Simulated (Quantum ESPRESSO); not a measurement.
A calculation with Quantum ESPRESSO 7.5 of InHg (native input, structure typed inline):

pw.in

```
&CONTROL
  calculation = 'scf'
  prefix = 'pwscf'
  outdir = './tmp'
  pseudo_dir = './pseudo'
  tprnfor = .true.
  tstress = .true.
  disk_io = 'low'
/
&SYSTEM
  ibrav = 0
  nat = 2
  ntyp = 2
  ecutwfc = 60
  ecutrho = 440
  nbnd = 24
  occupations = 'smearing'
  smearing = 'fd'
  degauss = 0.00367493
/
&ELECTRONS
  conv_thr = 4d-10
  electron_maxstep = 120
  mixing_beta = 0.5
/
ATOMIC_SPECIES
In   114.8180 In.pbe-dn-rrkjus_psl.0.2.2.UPF
Hg   200.5920 Hg_ONCV_PBE-1.0.oncvpsp.upf
CELL_PARAMETERS angstrom
   3.3187474300    0.0000000000    0.0000000000
  -1.6593737200    2.8741195800    0.0000000000
   0.0000000000    0.0000000000    5.0212436400
ATOMIC_POSITIONS crystal
In     0.6666666700    0.3333333300    0.0000000000
Hg     0.0000000000    0.0000000000    0.5000000000
K_POINTS automatic
9 9 6 0 0 0
```

The input pp_density.in:

```
&INPUTPP
  prefix = 'pwscf'
  outdir = './tmp'
  filplot = 'density.dat'
  plot_num = 0
/
&PLOT
  nfile = 1
  filepp(1) = 'density.dat'
  iflag = 3
  output_format = 6
  fileout = 'density.cube'
/
```

Contents of pp_potential.in:

```
&INPUTPP
  prefix = 'pwscf'
  outdir = './tmp'
  filplot = 'potential.dat'
  plot_num = 11
/
&PLOT
  nfile = 1
  filepp(1) = 'potential.dat'
  iflag = 3
  output_format = 6
  fileout = 'potential.cube'
/
```

Potentials or basis: SSSP 1.3 efficiency PBE.

Run with:

```console
$ OMP_NUM_THREADS=1 pw.x -in pw.in > pw.out
$ OMP_NUM_THREADS=1 pp.x -in pp_density.in > pp_density.out
$ OMP_NUM_THREADS=1 pp.x -in pp_potential.in > pp_potential.out
```

The cell was built by a generator and needn't be a form met in nature.

**Question.** Write the same calculation in another form: ASE script, structure typed inline.

**Answer.** As run:

run.py

```python
import numpy as np
from ase.calculators.espresso import Espresso, EspressoProfile
from ase import Atoms

atoms = Atoms(['In', 'Hg'],
              cell=[[3.31874743, 0.0, 0.0], [-1.65937372, 2.87411958, 0.0], [0.0, 0.0, 5.02124364]],
              scaled_positions=[[0.66666667, 0.33333333, 0.0], [0.0, 0.0, 0.5]],
              pbc=True)

input_data = {
    'control': {'calculation': 'scf', 'prefix': 'pwscf', 'outdir': './tmp', 'tprnfor': True, 'tstress': True, 'disk_io': 'nowf'},
    'system': {'ecutwfc': 60.0, 'ecutrho': 440.0, 'nbnd': 24, 'occupations': 'smearing', 'smearing': 'fd', 'degauss': 0.00367493},
    'electrons': {'conv_thr': 4e-10, 'electron_maxstep': 120, 'mixing_beta': 0.5},
}
pseudopotentials = {'In': 'In.pbe-dn-rrkjus_psl.0.2.2.UPF', 'Hg': 'Hg_ONCV_PBE-1.0.oncvpsp.upf'}
profile = EspressoProfile(command='pw.x', pseudo_dir='pseudo')
dft = Espresso(profile=profile, input_data=input_data, pseudopotentials=pseudopotentials, kpts=(9, 9, 6), koffset=(0, 0, 0))
atoms.calc = dft

print(f'energy {atoms.get_potential_energy():.8f} eV')
print('forces (eV/A)')
print(np.round(atoms.get_forces(), 6))
print('stress (eV/A^3, Voigt)')
print(np.round(atoms.get_stress(), 8))
print(f'Fermi level {dft.get_fermi_level():.4f} eV')
```

Potentials or basis: SSSP 1.3 efficiency PBE.

Launch:

```sh
$ OMP_NUM_THREADS=1 python run.py
```

Both were run:

|  | native input, structure typed inline | ASE script, structure typed inline |
| --- | --- | --- |
| Pressure | 4.8 GPa | 4.8 GPa |
| Band gap on the k mesh | none (metal or under the smearing width) | none (metal or under the smearing width) |

Keys that steer only the numerical path or the files written may differ.

Of two timed runs behind this (PBE single point; inputs of 2 atoms), the shorter needed 34 s of wall time and the longer 35 s, on one thread of AMD EPYC 9R14 (Zen 4). The hosts were shared with other jobs, which can slow a run.
